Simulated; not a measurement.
Input

```yaml
crystal:
  lattice:
    - [0.0, 2.9449988698, 2.9449988698]
    - [2.9449988698, 0.0, 2.9449988698]
    - [2.9449988698, 2.9449988698, 0.0]
  atoms:
    - { symbol: Nb, position: [0.125, 0.125, 0.125] }
    - { symbol: Nb, position: [0.875, 0.875, 0.875] }
hamiltonian:
  xc: pbesol
  pseudopotentials:
    kind: paw
    paw:
      Nb: "pseudopotentials/Nb.paw"
basis:
  ecutwfc: 420
  fft_grid_basis: typed
kpoints:
  mp_grid: { grid: [11, 11, 11], shift: [0, 0, 0] }
magnetization:
  spin_polarized: false
scf:
  occupations: { method: fermi_dirac, width: 0.1 }
  lower_state_search: "off"
output:
  stress: true
```

and its output:

```
Warning: the record states the generating functional pbe (its physics header spells it `PBE`), which answers neither for hamiltonian.xc's functional nor for the pbesol family's — results may be inconsistent (PPs are generated against a specific XC)
Engine: dft, aarch64-unknown-linux-gnu
Pseudopotentials: kind: paw
Pseudopotential: Nb, paw, valence charge 13, recommended cutoff 420 eV (normal) 
Functional definition: PBEsol
  exchange = pbesol_x
  correlation = pbesol_c
Crystal: 2 atoms, lattice volume = 51.084 Å³
Basis set: ecut = 420 eV, 965 PW (Γ)
Bands: 17, of which v1, the nominal top of the filled ones, is band 13 counted from 1 (12 counted from 0)
Symmetry: 48 space group operations
Space group: Fd-3m (ITA 227), of the structure as read, at distance tolerance 3.7e-5 Å
k-points: 56 of 1331
Non-local potential: Nb, projectors of the file, l = 0: 3, l = 1: 2, l = 2: 2, l = 3: 1
PAW form: soft (Blöchl's): semilocal exchange-correlation on the pseudo side does not see the compensation charge
PAW frozen core: Nb, regenerated for the run's functional, and the local potential with it (the file was generated under x = pbe(κ = 0.804, μ = 0.2195149727645171), c = pbe(β = 0.06672455060314922))
PAW one-centre angular grid: Nb, 590 points (default); XC on 64 Gauss nodes
Initial density: superposition of atomic densities (neutral atoms: chi_scale 0, normalization atom), corrected by the library's trained network
Initial wavefunctions: pseudopotential atomic-orbital guess
Functional: x = pbesol(κ = 0.804, μ = 0.12345679012345678), c = pbesol(β = 0.046)
SCF iter   1: F=—  HF=-8985.653677 eV  |F-HF|=—  |Δ(HF+E_count)|=         —  Δρ=6.40e-3  dr2=9.09e-3  ethr=1.77e-3  ⟨swp⟩=5.2  Hψ=4760  notcnv=0
SCF iter   2: F=—  HF=-8985.653038 eV  |F-HF|=—  |Δ(HF+E_count)|=   6.40e-4  Δρ=3.34e-3  dr2=2.31e-3  ethr=3.50e-5  ⟨swp⟩=1.1  Hψ=1415  notcnv=0
SCF iter   3: F=—  HF=-8985.653308 eV  |F-HF|=—  |Δ(HF+E_count)|=   2.70e-4  Δρ=3.67e-4  dr2=4.28e-5  ethr=8.88e-6  ⟨swp⟩=2.0  Hψ=1257  notcnv=0
SCF iter   4: F=—  HF=-8985.653336 eV  |F-HF|=—  |Δ(HF+E_count)|=   2.83e-5  Δρ=6.54e-5  dr2=3.72e-6  ethr=1.65e-7  ⟨swp⟩=2.5  Hψ=1299  notcnv=0
SCF iter   5: F=—  HF=-8985.653337 eV  |F-HF|=—  |Δ(HF+E_count)|=   3.89e-7  Δρ=1.45e-5  dr2=1.84e-7  ethr=1.43e-8  ⟨swp⟩=2.0  Hψ=1177  notcnv=0
SCF iter   6: F=-8985.653337 eV  HF=-8985.653337 eV  |F-HF|=8.06e-10  |Δ(HF+E_count)|=   1.57e-9  Δρ=2.94e-6  dr2=4.84e-9  ethr=3.85e-10  ⟨swp⟩=4.0  Hψ=2976  notcnv=0
SCF 1 converged in 6 iterations: F = -8985.653337 eV  dr2 = 4.84e-9
SCF converged after 6 iterations
Free energy (F): -8985.653337 eV
Harris-Foulkes:  -8985.653337 eV  (|F-HF|=8.06e-10)
Internal energy: -8985.537454 eV  (E = F + TS)
E sigma→0 (E₀):  -8985.595396 eV
Entropy (-TS):   -0.115883 eV (-57.941 meV/atom)
Fermi energy:    11.318937 eV
--- Per-component energies (eV) ---
  E_band       = -298.691093
  E_kinetic    = 790.709464
  E_local      = -2139.606379  (includes V_loc(G=0)·N_el)
  E_nonlocal   = 252.170197
  E_hartree    = 719.712739
  E_xc         = -345.148037
  E_vxc        = -420.113745  (∫ρ·V_xc dr)
  E_paw        = -6038.117214  (= ΣΔE_a)
  E_vpaw       = -221.274796  (= ΣTr[D̂ρ^β])
  E_aug_tail   = 0.000012  (compensation charges beyond the density's cutoff)
  E_ewald      = -2225.635655
  E_core_change = 0.377418  (= ΣΔE_core)
  E_smearing   = -0.115883  (= −TS)
  E_closure    = 0.000000  (closes the sum)
  Σ components = -8985.653337   (vs F -8985.653337, Δ=0.00e0)
--- Stress (GPa, compression-positive) ---
       -2.686536       0.000000       0.000000
        0.000000      -2.686536      -0.000000
        0.000000       0.000000      -2.686536
  P = ⅓ Tr σ = -2.6865 GPa (-26.865 kbar)
```

Time and hardware: the PBEsol equation of state behind this (2 atoms in its input) took 0.96 s on 2 threads (processor not recorded). The program was a development build.
